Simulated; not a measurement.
Level of theory: DFT PBE, scalar-relativistic, plane waves, PAW. Settings: cutoff 420 eV, Γ-centred meshes spaced at most about 0.3 Å⁻¹, and about 0.25 Å⁻¹ or finer for metals (2π included), Gaussian smearing. Spin is collinear.

Each guess is relaxed in cell and atoms at zero pressure, on a coarse mesh first where it starts far from rest and then on a converged one. The steps can't lower the symmetry of the start, but it can rise. Energies are static (0 K, no zero-point motion).

Two unrelaxed guesses for Co₅Si₆Ru:

A. (collinear spin from parallel moments)

```
Co Si Ru
1.0
     4.19729    0.00000    0.00000
     0.00000    4.19729    0.00000
     0.00000    0.00000    8.90379
Co Si Ru
5 6 1
Cartesian
  0.0000 0.0000 7.4198
  0.0000 0.0000 1.4840
  2.0986 2.0986 7.4198
  2.0986 2.0986 4.4519
  2.0986 2.0986 1.4840
  2.0986 0.0000 5.9359
  2.0986 0.0000 2.9679
  2.0986 0.0000 0.0000
  0.0000 2.0986 5.9359
  0.0000 2.0986 2.9679
  0.0000 2.0986 0.0000
  0.0000 0.0000 4.4519
```

B. (collinear spin from parallel moments)

```
Co Si Ru
1.0
     2.96793    0.00000    0.00000
     0.00000    2.96793    0.00000
     0.00000    0.00000   17.80757
Co Si Ru
5 6 1
Direct
  0.00000 0.00000 0.66667
  0.00000 0.00000 0.83333
  0.00000 0.00000 0.16667
  0.00000 0.00000 0.33333
  0.00000 0.00000 0.50000
  0.50000 0.50000 0.75000
  0.50000 0.50000 0.91667
  0.50000 0.50000 0.08333
  0.50000 0.50000 0.25000
  0.50000 0.50000 0.41667
  0.50000 0.50000 0.58333
  0.00000 0.00000 0.00000
```

**Question.** Do they relax into the same structure? If not, which is lower?

**Answer.** No. B ends lower, by 19 meV/atom. A: P4/mmm at 13.1 Å³/atom → P4/mmm at 11.2 Å³/atom; B: P4/mmm at 13.1 Å³/atom → P4/mmm at 11.1 Å³/atom. Counting Si atoms around Co and Ru (those within 1.25 times the shortest such distance or 1.15 times the sum of covalent radii, 1.27 where that leaves under three), the end of A and the end of B both have Co 8, Ru 8. End of A. Conventional cell: a = 4.002 Å, c = 8.370 Å. Si on a site of symmetry 2mm has 6 Co at 2.41–2.49 Å, 2 Ru at 2.49 Å and 6 Si at 2.71–2.95 Å; around Co on a site of symmetry 4mm lie 8 Si at 2.42 Å and 6 Co at 2.72–2.83 Å; Ru is surrounded by 8 Si at 2.49 Å and 6 Co at 2.82–2.83 Å; 3 more sites not described. End of B. Conventional cell: a = 2.845 Å, c = 16.505 Å. Around Si on its first site lie 8 Co at 2.42 Å and 6 Si at 2.69–2.84 Å; Co on a site of symmetry 4mm is surrounded by 8 Si at 2.42 Å and 6 Co at 2.70–2.84 Å; Ru has 8 Si at 2.51 Å, 2 Co at 2.84 Å and 4 Ru at 2.84 Å; 4 more sites not described.

Ends held by symmetry can be saddle points. The k mesh leaves some 4 meV/atom of noise in the energy of each metallic cell. Another magnetic order may lie lower.
